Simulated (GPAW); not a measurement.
The system is FeO.

```
Fe O
1.0
     0.00000    2.38188    2.38188
     2.38188    0.00000    2.38188
     2.38188    2.38188    0.00000
Fe O
1 1
Direct
  0.00000 0.00000 0.00000
  0.25000 0.25000 0.25000
```

The cell comes from a database or a generator and needn't be the stable form of this composition.

Base run:

| Item | Value |
| --- | --- |
| Program | GPAW 26.7.0 |
| Functional | PBEsol |
| Potentials or basis | PAW data sets generated in the run's folder for this functional |
| Cutoff | 800 eV |
| Basis | pw |
| k mesh | 7 × 7 × 7 |
| Occupations | gaussian, width 0.05 eV |
| Spin | collinear spin, zero start |
| Starting moments | [0.0, 0.0] μB |

Its results: band gap on the k mesh none (metal or under the smearing width); pressure -36.3 GPa; net moment 0.00 μB per cell.

Task: The run is repeated on the same cell with these changes: spin from collinear spin, zero start to collinear spin, random start; moments at the start from [0.0, 0.0] to [3.44, 0.0]. What comes out?

Result: Band gap on the k mesh none (metal or under the smearing width); pressure -16.5 GPa; net moment 4.01 μB per cell; site moments Fe +3.53; O +0.22 μB.

Caveats: semilocal functionals often make such compounds metallic where correlation or magnetic order opens a gap, which also shifts bond lengths; the run has no moments, though such compounds are often magnetic (some runs); a magnetic state may lie lower (some runs); the pressure on the cell as given is tens of GPa (some runs); so large a pressure means that the cell lies far from this level's equilibrium, or that cutoff or potentials fall short (some runs); a cell with one magnetic atom can't hold antiferromagnetic order, which such compounds often take (some runs).

Run times: two timed runs behind this (PBEsol single point; inputs of 2 atoms) needed 21 s of wall time each, on one thread of Intel Xeon Platinum 8488C (Sapphire Rapids). The hosts were shared, so the times are rough.
